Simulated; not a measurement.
## (110) slabs of zincblende BAs: levels below vacuum by thickness and ending

Calculated with an electronic-structure code (density functional theory, PAW, plane waves); no spin–orbit coupling unless a column names it. Both faces alike, 1×1 cell, over 10 Å of vacuum, atoms relaxed with PBEsol at the bulk lattice; levels by HSE06 on a 4×3×1 mesh. Either level can be a surface state, most often on bare faces.

```tsv
ending	thickness as cut (Å)	top filled level below vacuum (eV)	lowest empty level below vacuum (eV)	gap (eV)	PBEsol gap (eV)
bare	8.4	5.61	4.50	1.11	0.31
bare	11.8	5.54	4.51	1.02	0.24
bare	15.2	5.50	4.52	0.98	0.21
bare	25.3	5.46	4.52	0.94	0.18
```

**Question.** Estimate the row for the slab of 18.5 Å, ending bare.

**Answer.** The run gave: ending bare; thickness as cut (Å) 18.5; top filled level below vacuum (eV) 5.48; lowest empty level below vacuum (eV) 4.52; gap (eV) 0.96; PBEsol gap (eV) 0.20.

The gap of the bare slabs narrows steadily with thickness, from 1.11 to 0.94 eV, almost entirely because the top filled level rises towards vacuum; the lowest empty level stays within 4.50 to 4.52 eV. This suggests an empty state held at the surface, probably the boron dangling bond, and a filled state that reaches further into the slab and so feels confinement more.

Confinement alone would leave the gap above that of bulk BAs, yet every slab lies well below the bulk indirect gap, which also points to surface states. On zincblende (110) faces, charge passes from the cation dangling bond to the anion lone pair, and relaxation drives the two apart. Boron and arsenic are so close in electronegativity that this separation is probably too weak to clear the gap. PBEsol gives much smaller gaps but the same narrowing, so the trend doesn't hinge on the hybrid functional. The flattening with thickness therefore marks convergence towards the gap of a bare surface, not that of the bulk crystal.

Time and hardware: 15 timed runs behind this (inputs of 2 to 32 atoms) took 0.8 s to 6 min of wall time each (median 13 s), on 7 to 8 threads of Arm Neoverse V2 (where recorded), plus one NVIDIA GB200 or GB300 GPU for 7 of the runs. For example: PBEsol single point (2 atoms), 0.8 s on 7 threads; HSE06 single point (6 runs, 2 to 32 atoms), 9.4 s to 6 min each on 7 to 8 threads, plus one NVIDIA GB200 or GB300 GPU for 3 of the runs. This isn't a like-for-like benchmark. Some hosts were shared, and the program was a development build.
